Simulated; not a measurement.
Single sheet of GaP (a trial structure of the honeycomb type):

```xyz
2
Lattice="3.8813 0.0000 0.0000 -1.9406 3.3613 0.0000 0.0000 0.0000 28.0000" Properties=species:S:1:pos:R:3 pbc="T T F"
Ga    0.0000    2.2408   14.1976
P     1.9406    1.1204   13.8024
```

These are results of DFT PBE+D3(BJ), scalar-relativistic, plane waves, PAW, not measurements. Plane waves to 420 eV, a k mesh through Γ of 12×12×1 on the computed 4-atom cell and Gaussian smearing (0.02 eV); no spin polarisation. The sheet is isolated along c (Coulomb cut-off).

Two copies are stacked at this cell; shifts count in fractions of a and b, turns are about the origin, and heights relax. Binding counts from two free sheets, negative where bound; one atom of each layer keeps its place in the plane.

(1) Order the stackings from most to least strongly bound.
A. Upper layer turned by 180 degrees and shifted by (0.333, 0.667)
B. Upper layer turned by 180 degrees and shifted by (0, 0)
C. Upper layer shifted by (0.667, 0.333)
D. Upper layer shifted by (0, 0)
E. Upper layer shifted by (0.333, 0.667)
F. Upper layer turned by 180 degrees and shifted by (0.667, 0.333)
G. Upper layer turned by 180 degrees and shifted by (0.5, 0)
H. Upper layer shifted by (0.5, 0)

Gaps are read on the k points sampled, so a band crossing between them can be missed.

Results:

(1) B (-70.0 meV/Å²), C (-34.6 meV/Å²), H (-22.0 meV/Å²), E (-19.2 meV/Å²), F (-18.2 meV/Å²), G (-14.2 meV/Å²), A (-10.6 meV/Å²), D (-9.4 meV/Å²).

Wall time of the runs, where recorded: PBE+D3(BJ) relaxation (8 runs, 4 atoms), 27 to 91 s each on one thread of AMD EPYC 9R45 (Zen 5); PBE+D3(BJ) cell relaxation (2 atoms), 73 s on one thread of Arm Neoverse V1. Launch command: `dft run input.yaml --threads 1 --pin off --max-ram 2560MiB --backend cpu --events-out ev --progress --plain --runs-dir out`. This isn't a like-for-like benchmark. The hosts were shared with other jobs. The program was a development build.
